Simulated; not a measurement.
# Structure search for Zn3F

Computed with DFT PBE, scalar-relativistic, plane waves, PAW. Settings: cutoff 420 eV, Γ-centred meshes spaced at most about 0.3 Å⁻¹, and about 0.25 Å⁻¹ or finer for metals (2π included), Gaussian smearing. No spin polarisation.

The zero of energy is the elements' standard structures at the same level (F₂ as a molecule); no fitted shifts are applied.

Temperature and zero-point effects are left out. The comparison covers the computed candidates alone. For metals, differences of a few meV/atom aren't resolved. In Cmmm, P-6m2, I4/mmm, Pm-3m, Fm-3m and others an odd number of electrons in the primitive cell allows no gap without spin; a larger cell or a magnetic state could open one.

Invented guesses were relaxed alike, and ends that match in structure were merged. ΔE counts from the first row. Coordination counts Zn atoms around F (those within 1.25 times the shortest such distance or 1.15 times the sum of covalent radii; a plus sign parts nearer from farther groups; the shortest distance is added where it is long for a bond). The ends were matched against large subsets of the Crystallography Open Database and the Materials Project, so a missing match doesn't prove that a structure is unreported.

```csv
#,reached from,type and space group,atoms,Å³/atom,coordination,ΔE (meV/atom),gap on mesh (eV),in databases
1,Nb3Au type (Cmmm),Cmmm (No. 65),4,14.4,F 4 from 2.3 Å,0,0.00,no match
2,"anti-LaBr3 type (P6_3/m), changed on relaxing",P6_3/mmc (No. 194),8,15.9,F 6 from 2.4 Å,1,0.00,no match
3,MgSn3 type (P-6m2),P-6m2 (No. 187),4,13.9,F 6 from 2.4 Å,6,0.00,no match
4,TcBr3 type (P6_3/mcm),P6_3/mcm (No. 193),8,15.0,F 6 from 2.4 Å,48,0.00,no match
5,FeNi3 type (I4/mmm),I4/mmm (No. 139),4,14.9,F 12 from 2.6 Å,160,0.00,no match
6,CdAu3 type (Pm-3m),Pm-3m (No. 221),4,15.5,F 12 from 2.8 Å,220,0.00,no match
7,Rb3Hg type (Fm-3m),"BiF3 (D0_3), Fm-3m (No. 225)",4,15.4,F 8+6 from 2.7 Å,227,0.00,no match
8,random cell,P4/mmm (No. 123),4,15.8,F 8 from 2.8 Å,228,0.00,no match
9,Li3N type (P6/mmm),P6/mmm (No. 191),4,19.8,F 2,447,0.00,no match
```

The first two are tied within the noise. The first: Space group Cmmm (No. 65), orthorhombic, a = 2.670 Å, b = 5.025 Å, c = 8.613 Å. Zn on a site of symmetry mm2 is surrounded by 2 F at 2.26 Å and 8 Zn at 2.67–2.85 Å; Zn on a site of symmetry mmm has 10 Zn at 2.67–2.85 Å; around F lie 4 Zn at 2.26 Å. Its energy over the elements is −0.59 eV/atom. A negative formation energy is needed for stability but isn't enough: competing phases decide. An observed structure of this formula, if there is one, may be missing.

```
CELL_PARAMETERS angstrom
1.33506 -2.51254 0.00000
1.33506 2.51254 0.00000
0.00000 0.00000 8.61275
ATOMIC_POSITIONS crystal
Zn 0.50000 0.50000 0.78853
Zn 0.00000 0.00000 0.50000
Zn 0.50000 0.50000 0.21147
F 0.00000 0.00000 0.00000
```

The second: Space group P6_3/mmc (No. 194), hexagonal, a = 7.396 Å, c = 2.688 Å. Zn is surrounded by 2 F at 2.43 Å and 6 Zn at 2.61–2.69 Å; F has 6 Zn at 2.43 Å and 2 F at 2.69 Å. Counting Zn atoms around F, the first has F 4 from 2.3 Å and the second has F 6 from 2.4 Å. Cells relaxed within their symmetry can be saddle points.

```
CELL_PARAMETERS angstrom
7.39611 0.00000 0.00000
-3.69805 6.40522 0.00000
0.00000 0.00000 2.68793
ATOMIC_POSITIONS crystal
Zn 0.35013 0.17506 0.25000
Zn 0.17506 0.35013 0.75000
Zn 0.82494 0.17506 0.25000
Zn 0.64987 0.82494 0.75000
Zn 0.82494 0.64987 0.25000
Zn 0.17506 0.82494 0.75000
F 0.33333 0.66667 0.25000
F 0.66667 0.33333 0.75000
```
